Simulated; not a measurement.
Level of theory: DFT PBE, scalar-relativistic, plane waves, PAW. Settings: cutoff 420 eV, Γ-centred meshes spaced at most about 0.3 Å⁻¹, and about 0.25 Å⁻¹ or finer for metals (2π included), Gaussian smearing. No spin polarisation.

These are static total energies at zero pressure.

Question: Order these relaxed structures of NaAl2O3 by energy, lowest first, with the energy over the lowest of them.
A.

```
Na Al O
1.0
     4.87572   -2.91640    0.00000
     4.87572    2.91640    0.00000
     0.00000    0.00000    5.05542
Na Al O
2 4 6
Direct
  0.83047 0.16953 0.98214
  0.16953 0.83047 0.48214
  0.19202 0.48699 0.99560
  0.48699 0.19202 0.49560
  0.51301 0.80798 0.99560
  0.80798 0.51301 0.49560
  0.85509 0.60206 0.83754
  0.39794 0.14491 0.83754
  0.20635 0.79365 0.00999
  0.60206 0.85509 0.33754
  0.14491 0.39794 0.33754
  0.79365 0.20635 0.50999
```

B.

```
Na Al O
1.0
     0.00000    3.89195    5.10247
     2.96313    0.00000    5.10247
     2.96313    3.89195    0.00000
Na Al O
1 2 3
Direct
  0.50000 0.50000 0.50000
  0.83256 0.83256 0.16744
  0.16744 0.16744 0.83256
  0.50000 0.00000 0.50000
  0.00000 0.50000 0.00000
  0.00000 0.00000 0.00000
```

Answer: A (0 meV/atom), B (241 meV/atom). Forms: A Cmc2_1; B Fmmm. Counting O atoms around Al and Na (those within 1.25 times the shortest such distance or 1.15 times the sum of covalent radii, 1.27 where that leaves under three; a plus sign parts nearer from farther groups; the shortest distance is added where it exceeds 1.18 times the sum of covalent radii): A has Na 1+1+3, Al 4; B has Na 6 from 3.0 Å, Al 3. Both come from invented guesses. The lowest form computed isn't among them: it has space group P1 (No. 1), 15.6 Å³/atom and lies 38 meV/atom below the best shown.

No dispersion correction is applied, so the spacing and binding between layers, chains or molecules are poorly described (Fmmm), and this can change margins and order among such cells. In Fmmm an odd number of electrons in the primitive cell allows no gap without spin; a larger cell or a magnetic state could open one. Cells relaxed within their symmetry can be saddle points. Some types were kept out of the candidates beforehand, so the set may lack a known form.
